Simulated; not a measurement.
Level of theory: DFT PBE, scalar-relativistic, plane waves, PAW. Settings: cutoff 420 eV, Γ-centred meshes spaced at most about 0.3 Å⁻¹, and about 0.25 Å⁻¹ or finer for metals (2π included), Gaussian smearing. No spin polarisation.

These are static total energies at zero pressure.

Compare these two cells of Si₂C, each relaxed at this level.

1.

```
CELL_PARAMETERS angstrom
-1.51047 1.51047 4.49243
1.51047 -1.51047 4.49243
1.51047 1.51047 -4.49243
ATOMIC_POSITIONS crystal
Si 0.37333 0.37333 0.00000
Si 0.62667 0.62667 0.00000
C 0.75000 0.25000 0.50000
```

2.

```
CELL_PARAMETERS angstrom
3.23808 0.00000 0.00000
-1.61904 2.80426 0.00000
0.00000 0.00000 8.62521
ATOMIC_POSITIONS crystal
Si 0.00000 0.00000 0.36193
Si 0.33333 0.66667 0.07197
Si 0.00000 0.00000 0.63807
Si 0.66667 0.33333 0.92804
C 0.66667 0.33333 0.70728
C 0.33333 0.66667 0.29272
```

**Question.** Which is lower in energy, and by how much?

**Answer.** Cell 2 is lower, by 87 meV/atom. Cell 1 has space group I-4m2 (No. 119), 13.7 Å³/atom and no gap on its mesh; cell 2 has Si and C ordered on diamond sites, space group P-3m1 (No. 164), 13.1 Å³/atom and no gap. Counting C atoms around Si (those within 1.25 times the shortest such distance or 1.15 times the sum of covalent radii, 1.27 where that leaves under three; a slash parts the counts of unlike sites), cell 1 has Si 2 and cell 2 has Si 1/3. Cell 1 holds Si–Si pairs (shortest 2.28 Å); cell 2 holds Si–Si nets (shortest 2.24 Å). The denser one is the lower, and pressure would at first widen the difference. Even the lower one lies +0.25 eV/atom against the reference forms of the elements (uncorrected), so neither is stable at this level. In cell 1, Si has 2 C at 1.87 Å and 1 Si at 2.28 Å; C is surrounded by 4 Si at 1.87 Å. In cell 2, around Si on its first site lie 3 C at 1.96 Å and 1 Si at 2.38 Å; Si on its second site is surrounded by 1 C at 1.90 Å and 3 Si at 2.24 Å; around C lie 4 Si at 1.90–1.96 Å. Both come from invented guesses. The lowest form computed isn't among them: it has space group P-6m2 (No. 187), 13.0 Å³/atom and lies 8 meV/atom below the best shown.

Cells relaxed within their symmetry can be saddle points. Some types were kept out of the candidates beforehand, so the set may lack a known form.
